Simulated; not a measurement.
Method: DFT PBE, scalar-relativistic, plane waves, PAW. All cells share a 420 eV cutoff and Γ-centred k meshes spaced at most about 0.3 Å⁻¹ (about 0.25 or finer for metals, 2π included). No spin polarisation.

Temperature and zero-point effects are left out.

Compare these two cells of Nb3Sn2S2, each relaxed at this level.

A.

```xyz
7
Lattice="2.9410 1.6980 4.9093 -2.9410 1.6980 4.9093 0.0000 -3.3959 4.9093" Properties=species:S:1:pos:R:3 pbc="T T T"
Nb    1.4705    0.8490    2.4546
Nb    0.0000   -1.6980    2.4546
Nb   -1.4705    0.8490    2.4546
Sn    0.0000    0.0000    7.3639
Sn    0.0000    0.0000    0.0000
S     0.0000    0.0000   10.4758
S     0.0000    0.0000    4.2520
```

B.

```xyz
7
Lattice="3.2047 0.0000 0.0000 -1.6023 2.7753 0.0000 0.0000 0.0000 15.9946" Properties=species:S:1:pos:R:3 pbc="T T T"
Nb    1.6023    0.9251    4.7618
Nb    0.0000    1.8502   11.2328
Nb    0.0000    0.0000    0.0000
Sn    0.0000    1.8502    2.3710
Sn    1.6023    0.9251   13.6236
S     0.0000    1.8502    6.3445
S     1.6023    0.9251    9.6500
```

Question: Which is lower in energy, and by how much?

Answer: A is lower, by 40 meV/atom. A has space group R-3m (No. 166), 21.0 Å³/atom and no gap on its mesh; B has space group P-3m1 (No. 164), 20.3 Å³/atom and no gap. Counting Nb or Sn atoms around S (for each partner element, those within 1.25 times its shortest distance or 1.15 times the sum of covalent radii, where it is the nearest in units of that sum or under 1.3; a plus sign parts groups by distance over the sum of covalent radii), A has S 3+7 and B has S 3. In A, Nb is surrounded by 2 S at 2.47 Å, 4 Nb at 2.94 Å and 4 Sn at 2.94–2.98 Å; around Sn on its first site lie 6 Nb at 2.94 Å and 2 S at 3.11 Å; S is surrounded by 3 Nb at 2.47 Å, 1 Sn at 3.11 Å, 3 Sn at 3.46 Å, 3 S at 3.64 Å and 3 Sn at 3.84 Å; 1 more site not described. In B, Nb on a site of symmetry 3m has 3 S at 2.43 Å, 3 Sn at 3.02 Å and 6 Nb at 3.20 Å; Sn has 6 Nb at 3.01–3.02 Å and 6 Sn at 3.20 Å; S is surrounded by 3 Nb at 2.43 Å; 1 more site not described. Both come from invented guesses. The lowest form computed isn't among them: it has space group Cmmm (No. 65), 20.9 Å³/atom and lies 39 meV/atom below the best shown.

In R-3m, P-3m1 an odd number of electrons in the primitive cell allows no gap without spin; a larger cell or a magnetic state could open one. A magnetic state wasn't ruled out in cells without spin, among them R-3m, P-3m1. Cells relaxed within their symmetry can be saddle points. Some structure types and database cells were kept out of the candidates from the start, so a known form may be missing.
